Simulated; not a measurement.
Relaxing ruthenium (A15)

Computed with DFT, r2SCAN, plane waves (500 eV) with PAW, scalar-relativistic. (PAW data from PBE, frozen cores regenerated.)

k-point mesh 6×6×6, Fermi-Dirac smearing 0.1 eV, no spin polarisation. Cell and atoms relax.

Starting structure:

```yaml
crystal:
  lattice:
    - [4.7686371176, 0.0, 0.0]
    - [0.0, 4.7686371176, 0.0]
    - [0.0, 0.0, 4.7686371176]
  atoms:
    - { symbol: Ru, position: [0.0, 0.0, 0.0] }
    - { symbol: Ru, position: [0.5, 0.5, 0.5] }
    - { symbol: Ru, position: [0.25, 0.0, 0.5] }
    - { symbol: Ru, position: [0.75, 0.0, 0.5] }
    - { symbol: Ru, position: [0.5, 0.25, 0.0] }
    - { symbol: Ru, position: [0.5, 0.75, 0.0] }
    - { symbol: Ru, position: [0.0, 0.5, 0.25] }
    - { symbol: Ru, position: [0.0, 0.5, 0.75] }
hamiltonian:
  xc: r2scan
  pseudopotentials:
    kind: paw
    paw:
      Ru: "pseudopotentials/Ru.paw"
basis:
  ecutwfc: 500
  fft_grid_basis: typed
kpoints:
  mp_grid: { grid: [6, 6, 6], shift: [0, 0, 0] }
magnetization:
  spin_polarized: false
scf:
  occupations: { method: fermi_dirac, width: 0.1 }
relax:
  max_steps: 60
  f_tol: 0.01
  cell: {}
```

Task: The pressure at the start is 9.0 GPa. By how much does the volume change?

Result: From 13.55 to 13.93 Å³ per atom, 2.8 %. The final cell has a = 4.812 Å.

Task: How much energy does the relaxation gain?

Result: 10.2 meV per atom.

Timing: the r2SCAN relaxation behind this (8 atoms in its input) took 91 s (wall time) on 2 threads (processor not recorded). The program was a development build.
